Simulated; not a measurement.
Cs$_{2}$SnBr$_{6}$: settings compared

The command:

```bash
dft run input.yaml --threads 1 --pin off --max-ram 2560MiB --backend cpu --events-out ev --progress --plain --runs-dir out
```

input.yaml:

```yaml
crystal:
  lattice:
    - [0.0, 5.322036, 5.322036]
    - [5.322036, 0.0, 5.322036]
    - [5.322036, 5.322036, 0.0]
  atoms:
    - { symbol: Sn, position: [0.0, 0.0, 0.0] }
    - { symbol: Cs, position: [0.25, 0.25, 0.25] }
    - { symbol: Cs, position: [0.75, 0.75, 0.75] }
    - { symbol: Br, position: [0.765, 0.235, 0.235] }
    - { symbol: Br, position: [0.235, 0.765, 0.235] }
    - { symbol: Br, position: [0.235, 0.765, 0.765] }
    - { symbol: Br, position: [0.765, 0.235, 0.765] }
    - { symbol: Br, position: [0.235, 0.235, 0.765] }
    - { symbol: Br, position: [0.765, 0.765, 0.235] }
  symmetry: { tolerance: 0.0003 }
kpoints:
  mp_grid: { grid: [3, 3, 3], shift: [0, 0, 0] }
magnetization:
  spin_polarized: false
scf:
  occupations: { method: fermi_dirac }
hamiltonian:
  pseudopotentials: { kind: paw }
  xc: r2scan
basis:
  ecutwfc: 500
output:
  forces: true
  stress: true
  eigenvalues: true
  write_density: true
  write_potential: true
  elf: true
  volumetric_format: npy
```

Origin of the cell: a known structure type with other elements, at an estimated volume, so it need not be a known compound.

The smearing width isn't typed, so it takes its default of 0.1 eV.

Output of this run (shortened):

```
SCF iter   1: F=—  HF=-34180.008588 eV  Δρ=3.39e-3  dr2=5.37e-2  dr2_τ=3.30e-2
SCF iter   2: F=—  HF=-34180.081602 eV  Δρ=1.76e-3  dr2=9.49e-3  dr2_τ=3.08e-4  defer=5
SCF iter   3: F=—  HF=-34180.081177 eV  Δρ=3.62e-4  dr2=3.98e-4  dr2_τ=3.40e-5  defer=5
SCF iter   4: F=—  HF=-34180.081202 eV  Δρ=8.74e-5  dr2=1.97e-5  dr2_τ=1.05e-6  defer=5
SCF iter   5: F=—  HF=-34180.081145 eV  Δρ=1.76e-5  dr2=1.36e-6  dr2_τ=6.06e-8  defer=5
SCF iter   6: F=-34180.081145 eV  HF=-34180.081145 eV  Δρ=4.23e-6  dr2=8.16e-8  dr2_τ=3.56e-9
SCF 1 converged in 6 iterations: F = -34180.081145 eV  dr2 = 8.16e-8
SCF converged after 6 iterations
Free energy (F): -34180.081145 eV
Harris-Foulkes:  -34180.081145 eV  (|F-HF|=3.00e-8)
Internal energy: -34180.081143 eV  (E = F + TS)
E sigma→0 (E₀):  -34180.081144 eV
Entropy (-TS):   -0.000002 eV (-0.000 meV/atom)
Fermi energy:    4.459174 eV
--- Per-component energies (eV) ---
  E_band       = -376.624029
  E_kinetic    = 1288.409366
  E_local      = -3671.696514  (includes V_loc(G=0)·N_el)
  E_nonlocal   = 450.441676
  E_hartree    = 1527.618654
  E_xc         = -2208.487987
  E_vxc        = -1072.087471  (∫ρ·V_xc dr)
  E_paw        = -27976.193992  (= ΣΔE_a)
  E_vpaw       = -480.904208  (= ΣTr[D̂ρ^β])
  E_aug_tail   = -0.000001  (compensation charges beyond the density's cutoff)
  E_vtau       = 53.980114  (kinetic-family band-sum trace: ∫τ·v_τ [+ j·A + Jᵃ·Aᵃ] dr)
  E_ewald      = -3590.058261
  E_core_change = -0.114084  (= ΣΔE_core)
  E_smearing   = -0.000002  (= −TS)
  Σ components = -34180.081145   (vs F -34180.081145, Δ=0.00e0)
--- Forces (eV/Å), atoms counted from 1 ---
  atom   1  Sn     0.000000    -0.000000     0.000000
[… 3 lines left out …]
  atom   5  Br     0.000000     1.478305     0.000000
  atom   6  Br    -1.478305     0.000000     0.000000
  atom   7  Br    -0.000000    -1.478305    -0.000000
  atom   8  Br     0.000000    -0.000000     1.478305
  atom   9  Br     0.000000     0.000000    -1.478305
  max |Σ_I F_I| component: 2.22e-16 eV/Å
--- Stress (GPa, compression-positive) ---
        4.839299      -0.000000       0.000000
       -0.000000       4.839299      -0.000000
        0.000000      -0.000000       4.839299
  P = ⅓ Tr σ = 4.8393 GPa (48.393 kbar)
```

The same input was run again with these changes:

1. `basis.xc_grid` default → 4
2. `kpoints.mp_grid.grid` [3, 3, 3] → [2, 2, 2]; typed moments: none
3. `magnetization` { spin_polarized: false } → { spin_polarized: true } (starts: small); `scf.eigensolver.kind` default → davidson; `scf.occupations.method` fermi_dirac → methfessel_paxton; `scf.occupations.width` default → 0.1; typed moments: Sn1 0.2, Cs2 0.2, Cs3 0.2, Br4 0.2, Br5 0.2, Br6 0.2, Br7 0.2, Br8 0.2, Br9 0.2
4. `kpoints.mp_grid.grid` [3, 3, 3] → [3, 2, 4]; `scf.max_iter` default → 100

```json
{"run": "base", "end": "converged", "SCF iterations": "6", "P (GPa)": "4.84", "max force component (eV/Å)": "1.478", "gap on mesh (eV)": "2.55", "moment (μB)": "–", "ΔE(σ→0) (meV/atom)": "0"}
{"run": "1", "end": "converged", "SCF iterations": "6", "P (GPa)": "4.84", "max force component (eV/Å)": "1.478", "gap on mesh (eV)": "2.55", "moment (μB)": "–", "ΔE(σ→0) (meV/atom)": "0.00"}
{"run": "2", "end": "converged", "SCF iterations": "6", "P (GPa)": "5.00", "max force component (eV/Å)": "1.450", "gap on mesh (eV)": "2.55", "moment (μB)": "–", "ΔE(σ→0) (meV/atom)": "9.01"}
{"run": "3", "end": "converged", "SCF iterations": "17", "P (GPa)": "4.84", "max force component (eV/Å)": "1.478", "gap on mesh (eV)": "2.55", "moment (μB)": "0.00", "ΔE(σ→0) (meV/atom)": "0.00"}
{"run": "4", "end": "converged", "SCF iterations": "6", "P (GPa)": "4.86", "max force component (eV/Å)": "1.476", "gap on mesh (eV)": "2.55", "moment (μB)": "–", "ΔE(σ→0) (meV/atom)": "1.35"}
```

Energies are compared only where functional, datasets, charge and starting cell are the same.

Not properties of the system: run 2 (too coarse or loose: `kpoints.mp_grid.grid` = [2, 2, 2]).

Run 3: a starting moment was lost.
Run 4: the k mesh keeps only part of the crystal's symmetry.

Time of the base run: 16 s on 1 thread of Intel(R) Xeon(R) Platinum 8488C (Sapphire Rapids), with other jobs on the host, peak memory 1.5 GiB, from the program's own first density.
